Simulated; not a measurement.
Bi started on a Pb site in rocksalt PbSe, 64 atoms, charge +1

All numbers come from an electronic-structure code (PAW, plane waves, no spin–orbit coupling) at the single k point (¼, ¼, ¼) without its symmetry partners. The atoms were relaxed with PBEsol in a fixed cell; other functionals are single points on those atoms unless said otherwise. The valence top and gap of the host come from the perfect supercell at Γ, which can miss a band edge that doesn't fold there, PBEsol gap 0.11 eV, HSE06 gap 0.71 eV. The charge correction uses an assumed dielectric constant of 210.

Cell: a = 12.200 Å, b = 12.200 Å, c = 12.200 Å, α = 90.00°, β = 90.00°, γ = 90.00°.

Nearest atoms after relaxation, from the placed atom (for vacancies from the middle of the vacant sites): Se at 2.96 Å, Se at 2.97 Å, Se at 2.97 Å, Se at 2.98 Å, Se at 2.98 Å, Se at 2.99 Å.

Chemical potentials μ are those of reference phases of the elements at zero temperature by the same functional (the usual solids, diamond for C, grey Sn, and the molecules H2, N2, O2, F2, Cl2, Br2 and S8).

```
functional  E(defect) − E(host) − Σ nμ + q·E_VBM (eV)  monopole (eV)  alignment (eV)  formation energy at E_F = VBM (eV)  moment (μB)            wall time, shared host
    PBEsol                                       0.36           0.01            0.02                                0.39  0 (no spin)  5 s on NVIDIA GB200 (relaxation)
     HSE06                                       0.29           0.01            0.02                                0.32  0 (no spin)              54 s on NVIDIA GB200
```

Question: How does the monopole term follow by hand for this cubic cell?

Answer: q²·α·e²/(4πε₀)/(2εL) with the Madelung constant α = 2.837 and e²/4πε₀ = 14.40 eV·Å: 1 × 2.837 × 14.40 / (2 × 210 × 12.200) = 0.01 eV.

All elements are taken at their own reference at once; growth conditions shift these energies, within the limits that competing phases set.

One k point and a cell of this size can leave errors of several tenths of an eV in such numbers.
